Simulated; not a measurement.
Computed with DFT PBE, scalar-relativistic, plane waves, PAW. All cells share a 420 eV cutoff and Γ-centred k meshes spaced about 0.3 Å⁻¹ or finer (0.25 for metals, 2π included). No spin polarisation.

Temperature and zero-point effects are left out.

Compare these two cells of Be₃CdO₄, each relaxed at this level.

A. Space group P-62c (No. 190), hexagonal, a = 4.577 Å, c = 8.783 Å. Be on a site of symmetry 32 is surrounded by 3 O at 1.53 Å; Be on a site of symmetry 3 is surrounded by 4 O at 1.59–1.64 Å, 3 Be at 2.71 Å and 1 Cd at 2.80 Å; Cd is surrounded by 9 O at 2.64–2.67 Å and 2 Be at 2.80 Å; O on a site of symmetry 2 is surrounded by 1 Be at 1.53 Å, 2 Be at 1.64 Å, 8 O at 2.64–2.67 Å and 2 Cd at 2.67 Å; O on a site of symmetry -6 has 2 Be at 1.59 Å and 3 Cd at 2.64 Å.

B. Space group Pmn2_1 (No. 31), orthorhombic, a = 5.964 Å, b = 5.087 Å, c = 4.721 Å. Be on a site of symmetry 1 is surrounded by 3 O at 1.64–1.70 Å and 1 O at 1.87 Å; Be on a site of symmetry m is surrounded by 3 O at 1.64–1.67 Å and 1 O at 1.78 Å; around Cd lie 4 O at 2.17 Å and 1 O at 2.55 Å; O on a site of symmetry 1 is surrounded by 3 Be at 1.64–1.65 Å and 1 Cd at 2.17 Å; O on a site of symmetry m is surrounded by 3 Be at 1.67–1.70 Å and 1 Cd at 2.17 Å; 1 more site not described.

Problem. Which form is favoured at zero pressure, and by what margin per atom?

Solution. B is lower, by 29 meV/atom. A has space group P-62c (No. 190), 10.0 Å³/atom and a gap of 0.56 eV on its mesh; B has Be and Cd ordered on wurtzite sites, space group Pmn2_1 (No. 31), 9.0 Å³/atom and a gap of 2.73 eV. Counting O atoms around Be and Cd (those within 1.25 times the shortest such distance or 1.15 times the sum of covalent radii; a plus sign parts nearer from farther groups; the shortest distance is added where it is long for a bond; a slash parts the counts of unlike sites), A has Be 3/4, Cd 9 from 2.6 Å and B has Be 3+1/4, Cd 4+1. The denser one is the lower, and pressure would at first widen the difference. Both come from trial cells of a structure search, whose lowest cell (Ama2, 9.7 Å³/atom) lies 26 meV/atom below the lower of the two.

Kohn–Sham gaps at this level usually fall short of measured ones. With atoms moved at random, A (by 55 meV/atom) fell into a lower structure. B had no clear such test and can be a saddle point. Some candidate types were left out of the draw beforehand, so a known form may be missing.

Timing: 3 of the runs behind this (PBE cell relaxation; inputs of 16 atoms) took 84 s to 2.4 min of wall time each, on one thread of Intel Xeon 6975P-C (Granite Rapids). Launch command: `dft run input.yaml --threads 1 --pin off --max-ram 2560MiB --backend cpu --events-out ev --progress --plain --runs-dir out`. The hosts were shared, and the program was a development build.
